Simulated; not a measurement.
All numbers below come from DFT PBE, scalar-relativistic, plane waves, PAW. Cutoff 420 eV, Γ-centred meshes of about 0.25 Å⁻¹ or finer for metals and 0.3 Å⁻¹ for insulators (2π included), Gaussian smearing. No spin polarisation.

These are static total energies at zero pressure.

Two forms of ZnH₂I₄ were relaxed alike.

1.

Space group Pm (No. 6). a = 7.950 Å, b = 4.317 Å, c = 7.999 Å, α = 90.00°, β = 104.34°, γ = 90.00°
| atom | site | symmetry | x | y | z |
| --- | --- | --- | --- | --- | --- |
| Zn | 1a | m | 0.4211 | 0.0000 | 0.4386 |
| H | 1a | m | 0.1038 | 0.0000 | 0.0516 |
| H | 1b | m | 0.7759 | 0.5000 | 0.8074 |
| I | 1a | m | 0.3140 | 0.0000 | 0.0665 |
| I | 1b | m | 0.7989 | 0.5000 | 0.0170 |
| I | 1a | m | 0.7465 | 0.0000 | 0.5005 |
| I | 1b | m | 0.2562 | 0.5000 | 0.5167 |

2.

Space group Pm (No. 6). a = 7.298 Å, b = 4.271 Å, c = 7.640 Å, α = 90.00°, β = 99.21°, γ = 90.00°
| atom | site | symmetry | x | y | z |
| --- | --- | --- | --- | --- | --- |
| Zn | 1a | m | 0.3674 | 0.0000 | 0.4923 |
| H | 1b | m | 0.7846 | 0.5000 | 0.6671 |
| H | 1b | m | 0.0845 | 0.5000 | 0.8512 |
| I | 1a | m | 0.3418 | 0.0000 | 0.8284 |
| I | 1b | m | 0.8629 | 0.5000 | 0.8929 |
| I | 1b | m | 0.1844 | 0.5000 | 0.3321 |
| I | 1a | m | 0.7077 | 0.0000 | 0.4359 |

Problem. Which is lower in energy, and by how much?

Solution. Cell 1 is lower, by 90 meV/atom. Cell 1 has space group Pm (No. 6), 38.0 Å³/atom and a gap of 1.91 eV on its mesh; cell 2 has space group Pm (No. 6), 33.6 Å³/atom and a gap of 1.94 eV. In cell 1, Zn has 1 I at 2.51 Å, 2 I at 2.68 Å and 1 I at 2.89 Å; H on its first site is surrounded by 1 I at 1.65 Å; I on its first site has 1 H at 1.65 Å and 1 Zn at 2.89 Å; 4 more sites not described. In cell 2, around Zn lie 4 I at 2.59–2.71 Å; around H on its first site lie 1 I at 1.73 Å, 1 H at 2.41 Å and 2 I at 2.77 Å; I on its first site has 1 Zn at 2.60 Å and 2 H at 2.87 Å; 4 more sites not described. Both come from trial cells of a structure search.

No dispersion correction is applied, so the spacing and binding between layers, chains or molecules are poorly described (Pm at 38.0 Å³/atom, Pm at 33.6 Å³/atom), and this can change margins and order among such cells. Spin–orbit coupling, which can matter for I, is left out. Kohn–Sham gaps at this level usually fall short of measured ones. The missing spin–orbit coupling can work the other way here. With hydrogen, zero-point motion can shift such differences by 10 meV/atom or more. With atoms moved at random, cell 1 and cell 2 went lower on a coarse mesh, which no converged run confirmed.

Cost: of two of the runs behind this (PBE cell relaxation; inputs of 7 atoms), the shorter took 7.8 min of wall time and the longer 10 min, on one thread of Arm Neoverse V2. Launch command: `dft run input.yaml --threads 1 --pin off --max-ram 2560MiB --backend cpu --events-out ev --progress --plain --runs-dir out`. The hosts were shared with other jobs. The program was a development build.
